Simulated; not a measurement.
# BaBiO3: the cost of one run

Method: DFT PBE, scalar-relativistic, plane waves, PAW.

1 further run of the same task is left out (set aside as unsound or not needed).

### Step 1. The system as given

The structure is cubic, space group Pm-3m (No. 221). The conventional cell has a = 4.428 Å, b = 4.428 Å, c = 4.428 Å, α = 90.00°, β = 90.00°, γ = 90.00°. Around Ba (site symmetry m-3m) lie 12 O at 3.13 Å. Bi (site symmetry m-3m) has 6 O at 2.21 Å as nearest neighbours. O (site symmetry 4/mmm) is surrounded by 2 Bi at 2.21 Å and 4 Ba at 3.13 Å.

Structure file:

```
CELL_PARAMETERS angstrom
4.42811 0.00000 0.00000
0.00000 4.42811 0.00000
0.00000 0.00000 4.42811
ATOMIC_POSITIONS crystal
Ba 0.50000 0.50000 0.50000
Bi 0.00000 0.00000 0.00000
O 0.00000 0.50000 0.00000
O 0.50000 0.00000 0.00000
O 0.00000 0.00000 0.50000
```

The structure comes from the Materials Project (structure only).

(A quick probe on a coarse mesh, which set the mesh and smearing, is not shown.)

### Step 3. Full relaxation

input.yaml

```yaml
crystal:
  lattice:
    - [4.428113, 0.0, 0.0]
    - [0.0, 4.428113, 0.0]
    - [0.0, 0.0, 4.428113]
  atoms:
    - { symbol: Ba, position: [0.5, 0.5, 0.5] }
    - { symbol: Bi, position: [0.0, 0.0, 0.0] }
    - { symbol: O, position: [0.0, 0.5, 0.0] }
    - { symbol: O, position: [0.5, 0.0, 0.0] }
    - { symbol: O, position: [0.0, 0.0, 0.5] }
basis:
  ecutwfc: 420
kpoints:
  mp_grid: { grid: [8, 8, 8] }
hamiltonian:
  xc: pbe
scf:
  occupations: { method: gaussian, width: 0.1 }
output:
  forces: true
  stress: true
  eigenvalues: true
  write_density: true
  write_potential: true
  elf: true
  volumetric_format: npy
relax:
  adjacent_minimum: "off"
  f_tol: 0.005
  max_steps: 80
  cell: { stress_tol: 0.05 }
```

On the command line:

```bash
> dft run input.yaml --threads 2 --pin off --max-ram 5120MiB --backend cpu --events-out ev --progress --plain --runs-dir out
```

Q: Estimate wall time and peak memory on 2 threads of Intel Xeon Platinum 8375C at 2.90GHz (Ice Lake), shared host.

About 14 s, with a peak of 0.49 GiB.
